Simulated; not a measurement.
Theory: DFT PBE, scalar-relativistic, plane waves, PAW. All cells share a 420 eV cutoff and Γ-centred k meshes spaced at most about 0.3 Å⁻¹ (about 0.25 or finer for metals, 2π included). No spin polarisation in the final relaxations.

Each of these unrelaxed guesses is relaxed in cell and atoms within its symmetry. A guess keeps its type if space group and coordination stay and the shape of the cell changes little (axis ratios within about 15 %, angles within 6°); the volume may change.

1. CdBiO4

```cif
data_structure
_symmetry_space_group_name_H-M 'Cmmm'
_symmetry_Int_Tables_number 65
_cell_length_a 7.1850
_cell_length_b 7.4296
_cell_length_c 3.2466
_cell_angle_alpha 90.000
_cell_angle_beta 90.000
_cell_angle_gamma 90.000
_cell_volume 173.31
loop_
_atom_site_label
_atom_site_type_symbol
_atom_site_symmetry_multiplicity
_atom_site_Wyckoff_symbol
_atom_site_fract_x
_atom_site_fract_y
_atom_site_fract_z
_atom_site_occupancy
Cd1 Cd 2 a 0.00000 0.00000 0.00000 1
Bi1 Bi 2 c 0.50000 0.00000 0.50000 1
O1 O 4 h 0.20415 0.00000 0.50000 1
O2 O 4 i 0.50000 0.20521 0.00000 1
```

2. As3O2

```cif
data_structure
_symmetry_space_group_name_H-M 'P321'
_symmetry_Int_Tables_number 150
_cell_length_a 3.8936
_cell_length_b 3.8936
_cell_length_c 6.0679
_cell_angle_alpha 90.000
_cell_angle_beta 90.000
_cell_angle_gamma 120.000
_cell_volume 79.66
loop_
_atom_site_label
_atom_site_type_symbol
_atom_site_symmetry_multiplicity
_atom_site_Wyckoff_symbol
_atom_site_fract_x
_atom_site_fract_y
_atom_site_fract_z
_atom_site_occupancy
As1 As 3 e 0.25000 0.25000 0.00000 1
O1 O 2 d 0.33333 0.66667 0.25000 1
```

3. HfTa4F

```cif
data_structure
_symmetry_space_group_name_H-M 'P6/mmm'
_symmetry_Int_Tables_number 191
_cell_length_a 4.0023
_cell_length_b 4.0023
_cell_length_c 8.2515
_cell_angle_alpha 90.000
_cell_angle_beta 90.000
_cell_angle_gamma 120.000
_cell_volume 114.47
loop_
_atom_site_label
_atom_site_type_symbol
_atom_site_symmetry_multiplicity
_atom_site_Wyckoff_symbol
_atom_site_fract_x
_atom_site_fract_y
_atom_site_fract_z
_atom_site_occupancy
Hf1 Hf 1 b 0.00000 0.00000 0.50000 1
Ta1 Ta 4 h 0.33333 0.66667 0.62653 1
F1 F 1 a 0.00000 0.00000 0.00000 1
```

4. In2GaP3

```cif
data_structure
_symmetry_space_group_name_H-M 'P3m1'
_symmetry_Int_Tables_number 156
_cell_length_a 3.9392
_cell_length_b 3.9392
_cell_length_c 9.6490
_cell_angle_alpha 90.000
_cell_angle_beta 90.000
_cell_angle_gamma 120.000
_cell_volume 129.66
loop_
_atom_site_label
_atom_site_type_symbol
_atom_site_symmetry_multiplicity
_atom_site_Wyckoff_symbol
_atom_site_fract_x
_atom_site_fract_y
_atom_site_fract_z
_atom_site_occupancy
In1 In 1 a 0.00000 0.00000 0.00000 1
In2 In 1 c 0.66667 0.33333 0.33333 1
Ga1 Ga 1 b 0.33333 0.66667 0.66667 1
P1 P 1 a 0.00000 0.00000 0.75000 1
P2 P 1 b 0.33333 0.66667 0.41667 1
P3 P 1 c 0.66667 0.33333 0.08333 1
```

**Question.** Which guesses survive the relaxation?

**Answer.** Guesses 1 and 4 keep their type.

```
guess  kept  start group  end group  V start (Å³/atom)  V end  b/a and c/a, end over start  nearest neighbours start  nearest neighbours end
    1   yes         Cmmm       Cmmm               14.4   14.7                   1.04, 1.06           Bi 6, Cd 6, O 3         Bi 6, Cd 6, O 3
    2    no         P321       P321               15.9   19.4                   1.00, 0.55                 As 2, O 3               As 2, O 3
    3    no       P6/mmm     P6/mmm               19.1   18.5                   1.00, 0.54         F 20, Hf 12, Ta 4        F 2, Hf 14, Ta 5
    4   yes         P3m1       P3m1               21.6   24.6                   1.00, 1.00           Ga 4, In 4, P 4         Ga 4, In 4, P 4
```

Neighbours count within 15 % of an atom's shortest distance; end groups are read at 0.02 Å (0.05 Å in metals).

No dispersion correction is applied, so the spacing and binding between layers, chains or molecules are poorly described (As3O2 P321). Spin–orbit coupling, which can matter for Bi, Hf and Ta, is left out. In CdBiO4 Cmmm, As3O2 P321 an odd number of electrons in the primitive cell allows no gap without spin; a larger cell or a magnetic state could open one. A magnetic state wasn't ruled out in cells without spin, among them CdBiO4 Cmmm, As3O2 P321. Cells relaxed within their symmetry can be saddle points.

Cost: 4 of the runs behind this (PBE cell relaxation; inputs of 5 to 6 atoms) took 1.7 to 3.7 min of wall time each, on one thread of various Arm Neoverse processors. Launch command: `dft run input.yaml --threads 1 --pin off --max-ram 2560MiB --backend cpu --events-out ev --progress --plain --runs-dir out`. The hosts were shared with other jobs. The program was a development build.
